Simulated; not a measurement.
## Trial structures of LaO4: starts and ends

Theory: DFT PBE, scalar-relativistic, plane waves, PAW. All cells share a 420 eV cutoff and Γ-centred k meshes spaced at most about 0.3 Å⁻¹ (about 0.25 or finer for metals, 2π included). No spin polarisation in the final relaxations.

Each guess was relaxed in cell and atoms at zero pressure, within the symmetry of its start. All energies are static (0 K, no zero-point motion). Coordination counts O atoms around La (those within 1.25 times the shortest such distance or 1.15 times the sum of covalent radii; a plus sign parts nearer from farther groups).

```tsv
guess	made from	start group	V start (Å³/atom)	end group	V end (Å³/atom)	coordination at the end	gap on mesh (eV)	E over the lowest end (meV/atom)
1	SrAl4 type	I4/mmm	16.4	I4/mmm	12.0	La 10	0	99
2	random cell	P-4m2	14.3	?	?	?	?	?
3	random cell	P6/mmm	14.1	P6/mmm	11.9	La 12	0	0
4	GeF4 type	I-43m	15.4	Im-3m	17.1	La 8	0	1001
5	YbAu4 type	I4/m	11.7	I4/m	13.6	La 4+8	0	176
6	random cell	R-3m	16.4	R-3m	14.7	La 6	0	840
```

Guess 2 as it starts:

```
La O
1.0
     3.92844    0.00000    0.00000
     0.00000    3.92844    0.00000
     0.00000    0.00000    4.63486
La O
1 4
Direct
  0.50000 0.50000 0.00000
  0.50000 0.50000 0.34139
  0.50000 0.50000 0.65861
  0.00000 0.50000 0.63113
  0.50000 0.00000 0.36887
```

Question: Fill in the missing row: what does this guess relax into, and where does it rank?

Answer: It ends in space group P-4m2 (No. 115), with a = 4.076 Å, c = 6.651 Å, 22.1 Å³/atom and no gap. It lies 159 meV/atom over the lowest end, above guess 1 and below guess 5. Counting O atoms around La, this end has La 4+2 and the lowest (guess 3) has La 12. This end and the lowest (guess 3) both hold O–O pairs.

```cif
data_structure
_symmetry_space_group_name_H-M 'P-4m2'
_symmetry_Int_Tables_number 115
_cell_length_a 4.0763
_cell_length_b 4.0763
_cell_length_c 6.6507
_cell_angle_alpha 90.000
_cell_angle_beta 90.000
_cell_angle_gamma 90.000
_cell_volume 110.51
loop_
_atom_site_label
_atom_site_type_symbol
_atom_site_symmetry_multiplicity
_atom_site_Wyckoff_symbol
_atom_site_fract_x
_atom_site_fract_y
_atom_site_fract_z
_atom_site_occupancy
La1 La 1 b 0.50000 0.50000 0.00000 1
O1 O 2 f 0.50000 0.50000 0.40838 1
O2 O 2 g 0.00000 0.50000 0.85054 1
```

Formation energies are uncorrected and refer to the elements' standard structures at the same level (O₂ as a molecule).

Question: Is the lowest end bound against the elements?

Answer: Yes: its formation energy is −1.25 eV/atom. Whether it is stable depends on the other phases of the system, which aren't compared here.

In P6/mmm, I4/mmm, P-4m2, I4/m, R-3m and others an odd number of electrons in the primitive cell allows no gap without spin; a larger cell or a magnetic state could open one. A magnetic state wasn't ruled out in cells without spin, among them P6/mmm, P-4m2, R-3m, Im-3m. Cells relaxed within their symmetry can be saddle points. A lower structure may well exist outside this small set. Some types were kept out of the candidates beforehand, so the set may lack a known form.

Lanthanum has only three valence electrons to give, far too few to turn four oxygens into separate oxide ions, so O–O bonding has to make up the shortfall. If all the oxygen in the P6/mmm end is paired, its pairs lie on average between superoxide and peroxide, with partly filled π* states. Twelve contacts also suit the large La³⁺ ion, but coordination alone doesn't set the order: the eightfold end lies above the sixfold one.

Guess 2 divides its oxygen differently. Its coordinates show one pair about as short as in free O₂ and two unpaired oxygens close to La. This suggests a nearly neutral molecule between La–O layers that are themselves short of electrons, which would explain the swelling to 22.1 Å³/atom at a cost of only 159 meV/atom.

The negative formation energy mainly reflects how readily La is oxidised. It doesn't make LaO4 a likely compound, since La₂O₃ is the familiar stable oxide and release of O₂ towards it is probably downhill.

Timing: 6 of the runs behind this (PBE cell relaxation; inputs of 5 atoms) took 41 s to 5 min of wall time each (median 73 s), on one thread of AMD EPYC 7R43 (Zen 3). Launch command: `dft run input.yaml --threads 1 --pin off --max-ram 2560MiB --backend cpu --events-out ev --progress --plain --runs-dir out`. The hosts were shared with other jobs. The program was a development build.
